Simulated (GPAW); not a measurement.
# TiS (P-6m2) in GPAW: further runs, part 2 of 4

GPAW 26.7.0. The steps go on from the part before.

## (4) Single point from a typed occupation, PBEsol+U, collinear spin, ferromagnetic start

run.py reads:

```python
import numpy as np
from ase import Atoms
from ase.units import Ha
from gpaw import PW, setup_paths
from gpaw.dft import DFT
from gpaw.hubbard import aoom

setup_paths.insert(0, '.')

atoms = Atoms(['Ti', 'S'],
              cell=[[3.60865777, 0.0, 0.0],
                    [-1.80432888, 3.1251893, 0.0],
                    [0.0, 0.0, 3.52187119]],
              scaled_positions=[[0.0, 0.0, 0.0],
                                [0.6666666667, 0.3333333333, 0.5]],
              pbc=True)
atoms.set_initial_magnetic_moments([2.0, 0.0])

def hold(setup, l, U, n_smm):
    """Build the Hubbard potential of this atom from a typed occupation matrix."""
    free = setup.hubbard_u.calculate

    def calculate(setup, D_sii):
        energy, dH_sii = free(setup, D_sii)
        m = 2 * l + 1
        first = np.cumsum([0] + [2 * x + 1 for x in setup.l_j])
        blocks = [slice(first[j], first[j] + m) for j, x in enumerate(setup.l_j) if x == l]
        for s, n_mm in enumerate(n_smm):
            _, V_ii = aoom(D_sii[s], l, setup.l_j, setup.n_j, setup.N0_q)
            for i1 in blocks:
                for i2 in blocks:
                    V_ii[i1, i2] *= U / Ha / 2 * (np.eye(m) - 2 * np.array(n_mm))
            dH_sii[s] = V_ii
        return energy, dH_sii

    setup.hubbard_u.calculate = calculate
    return free

# occupation matrices [spin][m][m'] in real spherical harmonics, m = -l ... l
start = {
    0: [[[0.5066, -0.3225, -0.3058, 0.0094, 0.2288],
         [-0.3225, 0.2296, 0.0892, 0.0254, -0.2536],
         [-0.3058, 0.0892, 0.6414, -0.1414, 0.3294],
         [0.0094, 0.0254, -0.1414, 0.0405, -0.1347],
         [0.2288, -0.2536, 0.3294, -0.1347, 0.5818]],
        [[0.0, 0.0, 0.0, 0.0, 0.0],
         [0.0, 0.0, 0.0, 0.0, 0.0],
         [0.0, 0.0, 0.0, 0.0, 0.0],
         [0.0, 0.0, 0.0, 0.0, 0.0],
         [0.0, 0.0, 0.0, 0.0, 0.0]]],
}

dft = DFT(atoms,
          mode=PW(600),
          xc='PBEsol',
          kpts={'size': (6, 6, 5), 'gamma': True},
          occupations={'name': 'methfessel-paxton', 'order': 0, 'width': 0.05},
          setups={0: ':d,4.0'},
          nbands=21,
          convergence={'density': 1e-05, 'energy': 1e-05},
          maxiter=120,
          symmetry={'point_group': False},
          converge=False,
          txt='gpaw.txt')
free = {a: hold(dft.setups[a], l, 4, start[a]) for a, l in {0: 2}.items()}
dft.converge(steps=12)
for a, calculate in free.items():
    dft.setups[a].hubbard_u.calculate = calculate
dft.converge()
print(f'Energy: {dft.calculate_energy():.6f} eV')
print('Forces (eV/A):')
print(dft.calculate_forces().round(4))
print('Stress (eV/A^3):', dft.calculate_stress().round(6))
print('Moments:', dft.magmoms()[1][:, 2].round(3))
dft.write_converged()
dft.write_gpw_file('gs.gpw')
for a, l in {0: 2}.items():
    setup = dft.setups[a]
    for s, D_ii in enumerate(dft.density.D_asii[a]):
        n_mm = aoom(D_ii, l, setup.l_j, setup.n_j, setup.N0_q)[0]
        print(f'atom {a} spin {s} trace {n_mm.trace():.4f} eigenvalues', *np.linalg.eigvalsh(n_mm).round(3))
        np.savetxt(f'occupation-{a}-{s}.dat', n_mm, fmt='%8.4f')
```

Potentials or basis: PAW data sets generated in the run's folder for this functional, pw.

On the command line:

```
gpaw-setup -f PBEsol S Ti
OMP_NUM_THREADS=1 python run.py
```

gpaw.txt:

```text
Diagonalizing LCAO Hamiltonian
Converting LCAO to pw mode

            S

       Ti

Atoms  # Å, Bohr magnetons
|   | symbol |        x |        y |        z |    initial magnetic moments |
|---|--------|----------|----------|----------|-----------------------------|
| 0 |     Ti | 0.000000 | 0.000000 | 0.000000 | ( 0.0000,  0.0000,  2.0000) |
| 1 |      S | 1.804329 | 1.041730 | 1.760936 | ( 0.0000,  0.0000,  0.0000) |

Unit cell  # Å
| periodic |         x |        y |        z |  lengths |     angles |
|----------|-----------|----------|----------|----------|------------|
|      yes |  3.608658 | 0.000000 | 0.000000 | 3.608658 |  90.000000 |
|      yes | -1.804329 | 3.125189 | 0.000000 | 3.608658 |  90.000000 |
|      yes |  0.000000 | 0.000000 | 3.521871 | 3.521871 | 120.000000 |

Number of symmetries: 1
Symmetry operations  # r_c * U_cc + t_c -> r_c
|   | kind |            matrix            |
|---|------|------------------------------|
| 0 |  E   |  1, 0, 0,  0, 1, 0,  0, 0, 1 |

BZ-sampling:
  Number of BZ points: 180
  Number of IBZ points: 92

  Monkhorst-Pack size: [6, 6, 5]
  Monkhorst-Pack shift: [0.08333333333333333, 0.08333333333333333, 0.0]

K-points  # in reciprocal-cell coordinates
|     |                                coordinates |     weight |
|-----|--------------------------------------------|------------|
|   0 | (  0.00000000,   0.00000000,   0.00000000) | 0.00555556 |
|   1 | (  0.00000000,   0.00000000,   0.20000000) | 0.01111111 |
|   2 | (  0.00000000,   0.00000000,   0.40000000) | 0.01111111 |
|   3 | (  0.00000000,   0.16666667,  -0.40000000) | 0.01111111 |
|   4 | (  0.00000000,   0.16666667,  -0.20000000) | 0.01111111 |
|   5 | (  0.00000000,   0.16666667,   0.00000000) | 0.01111111 |
|   6 | (  0.00000000,   0.16666667,   0.20000000) | 0.01111111 |
|   7 | (  0.00000000,   0.16666667,   0.40000000) | 0.01111111 |
|   8 | (  0.00000000,   0.33333333,  -0.40000000) | 0.01111111 |
|   9 | (  0.00000000,   0.33333333,  -0.20000000) | 0.01111111 |
| ... |                                            |            |
|  91 | (  0.50000000,   0.50000000,   0.40000000) | 0.01111111 |

Plane wave coefficients: 1347
Cutoff: 600.0 eV

Spin-components: 2 (collinear spins)
Bands:           21
Projectors:      11
Spin-degeneracy: 1
Datatype:        complex128

Density:
  Valence electrons: 18.0
  Components: 2
  Grid points: [21 21 20]
  Charge: 0.0  # |e|

Potential:
  Grid points: [21 21 20]

species:
  Ti:
    name:    Titanium
    Z:       22.0
    valence: 12
    core:    10
    charge:  0.0  # [|e|]
    Hubbard: {U: 4.0,  # eV
              l: 2,
              scale: True}
    compensation charges:
      type: gauss
      rc: 0.38  # [Å]
      lmax: 2
    cutoffs:
      filter: 2.23  # [Å]
      core: 1.02  # [Å]
    projectors
    | kind |    occ | energy [eV] | rcut [Å] |
    |------|--------|-------------|----------|
    |   3s |  2.000 |     -62.441 |    1.270 |
    |   4s |  2.000 |      -4.477 |    1.270 |
    |   3p |  6.000 |     -38.776 |    1.058 |
    |   4p |  0.000 |      -1.449 |    1.058 |
    |   3d |  2.000 |      -4.275 |    1.058 |
    |    d |        |      22.937 |    1.058 |

    Using partial waves for Ti as LCAO basis

  S:
    name:    Sulfur
    Z:       16.0
    valence: 6
    core:    10
    charge:  0.0  # [|e|]
    compensation charges:
      type: gauss
      rc: 0.24  # [Å]
      lmax: 2
    cutoffs:
      filter: 1.77  # [Å]
      core: 1.66  # [Å]
    projectors
    | kind |    occ | energy [eV] | rcut [Å] |
    |------|--------|-------------|----------|
    |   3s |  2.000 |     -17.192 |    0.974 |
    |   3p |  4.000 |      -6.978 |    0.979 |
    |    s |        |      10.020 |    0.974 |
    |    p |        |      20.234 |    0.979 |
    |    d |        |       0.000 |    0.900 |

    Using partial waves for S as LCAO basis

Reference energy: -34037.946978  # eV

eigensolver:
  PPCG
  Converge bands: occupied
  niter=2

density mixing:
  MSR1-Mixer
  Pratt-step length: 0.05
  Maximum mixing coefficient: 0.75
  Old densities: 10
  SVD Regularization: 0.005
  Good broyden scale: 1.0
  Trust region scale: 1.0
  Backstep threshold: 4.0
  History deletion threshold: 6.0
  Fourier metric: weight=20.0, sigma=0.015

occupation numbers:
  Methfessel-Paxton:
    width: 0.0500  # eV
    order: 0

poisson solver:
  ecut: 4800.0  # eV

xc functional:
  name: PBEsol with 2 nearest neighbor stencil

convergence criteria:
- Maximum integral of absolute [dens]ity change: 1e-05 electrons / valence electron
- Maximum [total energy] change in last 3 cyles: 1e-05 eV / valence electron
- Maximum integral of absolute [eigenst]ate change: 4e-08 eV^2 / valence electron
maximum number of iterations: 120

SCF iterations
|iter     | |      energy | eigst |  dens |  magmom |
|---------|-|-------------|-------|-------|---------|
|iter:   1| |  -10.599360 | +0.05 |       |  +2.0030|
|iter:   2| |  -13.715044 | -1.29 | -1.07 |  +1.9892|
|iter:   3| |  -13.472604 | -3.32 | -0.93 |  +1.9897|
|iter:   4| |  -12.283215 | -2.13 | -0.96 |  +1.9922|
|iter:   5| |  -11.677252 | -2.29 | -1.16 |  +1.9920|
|iter:   6| |  -11.520092 | -3.21 | -1.40 |  +1.9869|
|iter:   7| |  -11.377066 | -2.89 | -1.57 |  +1.9827|
|iter:   8| |  -11.373758 | -4.47 | -2.12 |  +1.9857|
|iter:   9| |  -11.372164 | -4.20 | -2.24 |  +1.9931|
|iter:  10| |  -11.371652 | -5.84 | -2.59 |  +1.9942|
|iter:  11| |  -11.370411 | -5.71 | -2.66 |  +1.9959|
convergence criteria:
- Maximum integral of absolute [dens]ity change: 1e-05 electrons / valence electron
- Maximum [total energy] change in last 3 cyles: 1e-05 eV / valence electron
- Maximum integral of absolute [eigenst]ate change: 4e-08 eV^2 / valence electron
maximum number of iterations: 120

SCF iterations
|iter     | |      energy | eigst |  dens |  magmom |
|---------|-|-------------|-------|-------|---------|
|iter:   1| |  -11.367959 | -7.29 |       |  +1.9982|
|iter:   2| |  -11.417183 | -3.84 | -3.26 |  +1.9983|
|iter:   3| |  -11.417269 | -6.26 | -1.93 |  +1.9982|
|iter:   4| |  -11.441925 | -3.95 | -1.93 |  +1.9994|
|iter:   5| |  -11.436336 | -5.16 | -1.98 |  +1.9991|
|iter:   6| |  -11.437121 | -6.99 | -1.97 |  +1.9991|
|iter:   7| |  -11.437862 | -7.05 | -1.97 |  +1.9991|
|iter:   8| |  -11.438603 | -7.09 | -1.97 |  +1.9991|
|iter:   9| |  -11.439341 | -7.11 | -1.97 |  +1.9991|
|iter:  10| |  -11.440078 | -7.12 | -1.97 |  +1.9991|
|iter:  11| |  -11.440812 | -7.12 | -1.97 |  +1.9991|
|iter:  12| |  -11.441544 | -7.13 | -1.97 |  +1.9991|
|iter:  13| |  -11.442274 | -7.13 | -1.98 |  +1.9991|
|iter:  14| |  -11.443002 | -7.13 | -1.98 |  +1.9992|
|iter:  15| |  -11.443728 | -7.14 | -1.98 |  +1.9992|
|iter:  16| |  -11.444451 | -7.14 | -1.98 |  +1.9992|
|iter:  17| |  -11.430126 | -4.37 | -1.98 |  +1.9983|
|iter:  18| |  -11.418606 | -4.71 | -1.95 |  +1.9983|
|iter:  19| |  -11.418784 | -7.02 | -1.94 |  +1.9983|
|iter:  20| |  -11.418738c| -7.82c| -1.94 |  +1.9983|
|iter:  21| |  -11.444058 | -4.10 | -1.94 |  +1.9986|
|iter:  22| |  -11.439834 | -5.29 | -1.97 |  +1.9983|
|iter:  23| |  -11.464985 | -4.09 | -1.96 |  +1.9986|
|iter:  24| |  -11.494484 | -3.87 | -1.99 |  +1.9987|
|iter:  25| |  -11.532141 | -3.61 | -2.03 |  +1.9990|
|iter:  26| |  -11.577128 | -3.28 | -2.09 |  +1.9992|
|iter:  27| |  -11.507886 | -2.93 | -2.15 |  +1.9988|
|iter:  28| |  -11.434870 | -3.06 | -2.05 |  +1.9986|
|iter:  29| |  -11.451072 | -4.36 | -1.94 |  +1.9990|
|iter:  30| |  -11.608977 | -2.25 | -1.96 |  +2.0015|
|iter:  31| |  -11.623098 | -2.47 | -2.22 |  +2.0026|
|iter:  32| |  -11.630932 | -2.72 | -2.10 |  +1.9998|
|iter:  33| |  -11.647607 | -3.40 | -2.26 |  +2.0001|
|iter:  34| |  -11.657279 | -3.42 | -2.47 |  +1.9989|
|iter:  35| |  -11.662789 | -3.43 | -2.72 |  +1.9992|
|iter:  36| |  -11.664433 | -3.84 | -2.82 |  +1.9998|
|iter:  37| |  -11.663770 | -3.94 | -2.92 |  +2.0000|
|iter:  38| |  -11.665509 | -3.83 | -2.79 |  +2.0001|
|iter:  39| |  -11.665721 | -4.42 | -3.14 |  +2.0002|
|iter:  40| |  -11.665835 | -4.58 | -3.31 |  +2.0000|
|iter:  41| |  -11.665868c| -5.17 | -3.57 |  +2.0000|
|iter:  42| |  -11.665875c| -6.39 | -4.00 |  +2.0000|
|iter:  43| |  -11.665881c| -6.34 | -3.99 |  +2.0000|
|iter:  44| |  -11.665882c| -7.42c| -4.21 |  +2.0000|
|iter:  45| |  -11.665884c| -7.15 | -4.35 |  +2.0000|
|iter:  46| |  -11.665884c| -7.67c| -4.69 |  +2.0000|
|iter:  47| |  -11.665884c| -7.87c| -4.93 |  +2.0000|
|iter:  48| |  -11.665884c| -8.03c| -5.12c|  +2.0000|
SCF steps: 48
Energy contributions relative to reference atoms: (reference = -34037.946978)

Energy contributions:
  Kinetic:          14.488617
  Coulomb:         -11.801997
  Zero:             -0.140422
  External:          0.000000
  Xc:              -14.212082
  Entropy:          -0.000000
  Spinorbit:         0.000000
  ----------------------------
  Free energy:     -11.665884
  Extrapolated:    -11.665884

Forces  # eV/Ang
|        x |        y |       z |
|----------|----------|---------|
|  0.18017 | -0.04096 | 0.00008 |  # Ti   0
| -0.18023 |  0.04099 | 0.00002 |  # S    1

Stress tensor  # eV/Ang^3
|         x |         y |         z |
|-----------|-----------|-----------|
|  0.013029 | -0.002073 |  0.000005 |
| -0.002073 |  0.010954 | -0.000003 |
|  0.000005 | -0.000003 |  0.061295 |

Total magnetic moment: (0.000000, 0.000000, 1.999998)

Local magnetic moments
|        x |        y |         z |
|----------|----------|-----------|
| 0.000000 | 0.000000 |  1.516115 |  # Ti   0
| 0.000000 | 0.000000 | -0.017723 |  # S    1

Fermi level: 7.319
Eigenvalues  # (at kpt = [0.000, 0.000, 0.000])
| band index |      eig [eV] | occ [0-1] |      eig [eV] | occ [0-1] |
|------------|---------------|-----------|---------------|-----------|
|          0 |       -50.153 |     1.000 |       -48.531 |     1.000 |
|          1 |       -26.612 |     1.000 |       -25.048 |     1.000 |
|          2 |       -26.553 |     1.000 |       -24.894 |     1.000 |
|          3 |       -26.485 |     1.000 |       -24.853 |     1.000 |
|          4 |        -6.993 |     1.000 |        -6.908 |     1.000 |
|          5 |         3.484 |     1.000 |         4.652 |     1.000 |
[... 9 lines left out ...]
|         15 |        14.368 |     0.000 |        15.220 |     0.000 |
|         16 |        14.754 |     0.000 |        15.286 |     0.000 |
|        ... |               |           |               |           |
|         20 |        20.136 |     0.000 |        21.578 |     0.000 |

Gap: 0.276 eV
Transition (v -> c):
  (s=0, k=0, n=9, [0.00, 0.00, 0.00]) -> (s=0, k=91, n=10, [0.50, 0.50, 0.40])
Direct/indirect transitions are different
Direct gap: 0.577 eV
Transition at: (s=0->1, k=0, n=9, [0.00, 0.00, 0.00])
Writing to gs.gpw (mode='')

  __  _  _
 | _ |_)|_||  |
 |__||  | ||/\| - 26.7.0

Input parameters:
  mode=PW(ecut=600.0),
  convergence={'density': 1e-05, 'energy': 1e-05},
  kpts=MonkhorstPack(size=(6, 6, 5), gamma=True),
  maxiter=120,
  nbands=21,
  occupations=Occupations(name='methfessel-paxton', order=0, width=0.05),
  setups={0: ':d,4.0'},
  symmetry=Symmetry(point_group=False),
  xc=XC(name='PBEsol')
# Writing to gs.gpw (mode='')
```

Wall time 9.3 min (1 thread of Intel Xeon Platinum 8259CL at 2.50GHz (Skylake/Cascade Lake), shared host); peak memory 0.26 GiB.

What came out:

| Item | Value |
| --- | --- |
| Free energy | -11.6659 eV |
| Pressure | -4.6 GPa |
| Largest force | 0.185 eV/Å |
| Band gap on the k mesh | 0.28 eV, indirect (least direct gap 0.58 eV) |
| Net moment | 2.00 μB per cell |
| Site moments | Ti +1.52; S -0.02 μB |

Forces in eV/Å, atoms in the order of the input:
```
Ti   0.180 -0.041  0.000
S   -0.180  0.041  0.000
```

Eigenvalues of the final occupation matrices:
```tsv
site	spin	trace	eigenvalues
atom 1 	1	2.17	0.04 0.06 0.06 0.99 1.01
atom 1 	2	0.13	0.01 0.02 0.02 0.04 0.05
```

Caveat: the occupation matrix was held by a function in the script for the first cycles and then freed; the end state hangs on it; an odd mesh through Γ misses points on the zone boundary, where band edges often lie.

[end of part 2 of 4]
